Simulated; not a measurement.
The calculation used DFT PBE, scalar-relativistic, plane waves, PAW. All cells share a 420 eV cutoff and Γ-centred k meshes spaced at most about 0.3 Å⁻¹ (about 0.25 or finer for metals, 2π included). Spin is collinear.

Temperature and zero-point effects are left out.

Two forms of RbN were relaxed alike.

A. (parallel moments up to 1.9 μB)

```
Rb N
1.0
     0.00000    3.62769    3.62769
     3.62769    0.00000    3.62769
     3.62769    3.62769    0.00000
Rb N
2 2
Direct
  0.00000 0.00000 0.00000
  0.25000 0.25000 0.25000
  0.50000 0.50000 0.50000
  0.75000 0.75000 0.75000
```

B. (parallel moments up to 1.8 μB)

```
Rb N
1.0
    -2.13841    2.13841    3.12333
     2.13841   -2.13841    3.12333
     2.13841    2.13841   -3.12333
Rb N
1 1
Direct
  0.50000 0.50000 0.00000
  0.00000 0.00000 0.00000
```

Question: Which is lower in energy, and by how much?

Answer: B is lower, by 293 meV/atom. A has the NaTl (B32) type, space group Fd-3m (No. 227), 23.9 Å³/atom and no gap on its mesh; B has space group I4/mmm (No. 139), 28.6 Å³/atom and no gap. Counting N atoms around Rb (those within 1.25 times the shortest such distance or 1.15 times the sum of covalent radii, 1.27 where that leaves under three; a plus sign parts nearer from farther groups), A has Rb 4+6 and B has Rb 6. The lower one is the more open, so pressure narrows the difference. Even the lower one lies +1.45 eV/atom against the reference forms of the elements (uncorrected), so neither is stable at this level. Both come from invented guesses.

The magnetic state reached may not be the lowest. Cells relaxed within their symmetry can be saddle points. Some types were kept out of the candidates beforehand, so the set may lack a known form.
